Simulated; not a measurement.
Ti started on a Si site and an O vacancy, 3.56 Å apart on the ideal sites in α-quartz SiO2, 71 atoms, charge 0

All numbers come from an electronic-structure code (PAW, plane waves, no spin–orbit coupling) at the single k point (¼, ¼, ¼) without its symmetry partners. The atoms were relaxed with PBEsol in a fixed cell; other functionals are single points on those atoms unless said otherwise. The valence top and gap of the host come from its small cell on a dense mesh, with the band extrema sought between the mesh points, lined up by the mean potential, PBEsol gap 5.72 eV, r²SCAN gap 6.49 eV.

Cell: a = 9.902 Å, b = 9.902 Å, c = 10.886 Å, α = 90.00°, β = 90.00°, γ = 120.00°.

Nearest atoms after relaxation, from the placed atom (for vacancies from the middle of the vacant sites): O at 1.79 Å, O at 1.79 Å, O at 1.79 Å, O at 1.80 Å, Si at 3.11 Å, Si at 3.21 Å, Si at 3.30 Å, Si at 3.35 Å.

Chemical potentials μ are those of reference phases of the elements at zero temperature by the same functional (the usual solids, diamond for C, grey Sn, and the molecules H2, N2, O2, F2, Cl2, Br2 and S8).

```tsv
functional	E(defect) − E(host) − Σ nμ + q·E_VBM (eV)	monopole (eV)	alignment (eV)	formation energy at E_F = VBM (eV)	moment (μB)	wall time, shared host
PBEsol	5.04	0.00	0.00	5.04	0 (no spin)	23 s on NVIDIA H100 (relaxation)
r²SCAN	5.36	0.00	0.00	5.36	0 (no spin)	12 s on NVIDIA H100
```

r²SCAN one-electron levels near the gap (the ten most localised at most), from the host's valence top:

| level (eV) | spin | filling | atoms sharing it | element of the atom with most weight |
| --- | --- | --- | --- | --- |
| -0.27 | both | 2.00 | 28.9 | spread |
| -0.08 | both | 2.00 | 28.9 | spread |
| -0.02 | both | 2.00 | 22.2 | spread |
| -0.02 | both | 2.00 | 29.6 | spread |
| 0.64 | both | 2.00 | 8.2 | Si |
| 5.28 | both | 0.00 | 1.8 | Ti |
| 5.39 | both | 0.00 | 1.8 | Ti |
| 6.25 | both | 0.00 | 2.1 | Ti |
| 6.44 | both | 0.00 | 2.3 | Ti |
| 6.58 | both | 0.00 | 2.2 | Ti |

All elements are taken at their own reference at once; growth conditions shift these energies, within the limits that competing phases set.

The runs had no spin; a d shell or close levels can favour a state with a moment.

One k point and a cell of this size can leave errors of several tenths of an eV in such numbers.
